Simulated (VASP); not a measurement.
A run of VASP 6.6.1 is set up as follows.

File INCAR:

```
SYSTEM = CoSi2
ALGO = Normal
EDIFF = 1E-7
ENCUT = 520
GGA = PE
ISIF = 2
ISMEAR = 1
KPAR = 2
LASPH = .True.
LCHARG = .True.
LREAL = .False.
LVACPOTAV = .True.
LVHAR = .True.
LWAVE = .False.
NELM = 100
PREC = Accurate
SIGMA = 0.1
```

The input KPOINTS:

```
k-points
0
Gamma
  10 10 1
  0 0 0
```

Contents of POSCAR:

```
CoSi2                                   
1.0
    3.8668983000      0.0000000000      0.0000000000
   -1.9334491000      3.3488322000      0.0000000000
    0.0000000000      0.0000000000     30.4797357100
  Si              Co            
     4     2
Direct
     0.6666669999999968    0.3333330000000032    0.4291145275154664
     0.0000000000000000    0.0000000000000000    0.4748336436539997
     0.3333340000000007    0.6666659999999993    0.5251663563460003
     0.6666669999999968    0.3333330000000032    0.5708854724845336
     0.3333340000000007    0.6666659999999993    0.4498849619612548
     0.0000000000000000    0.0000000000000000    0.5501150380387452
```

Potentials or basis: VASP PAW PBE potentials, release 64 (Si, Co).

Run with:

```bash
$ cat potpaw_PBE.64/Si/POTCAR potpaw_PBE.64/Co/POTCAR > POTCAR
$ mpirun -np 2 vasp_std > vasp.out
```

Estimate the largest force.

0.011 eV/Å.

Predict the band gap on the k mesh.

none (metal or under the smearing width).

Forces on the atoms (eV/Å):
```
Si   0.000  0.000  0.003
Si   0.000  0.000 -0.011
Si   0.000  0.000  0.011
Si   0.000  0.000 -0.003
Co   0.000  0.000 -0.010
Co   0.000  0.000  0.010
```

Spin polarisation is off, so any magnetic state and its effect on volume and gap are missing.

Run time: the VASP run behind this took 98 s on 2 MPI ranks of AMD EPYC 9R14 (Zen 4). The host was shared, so the time is rough.
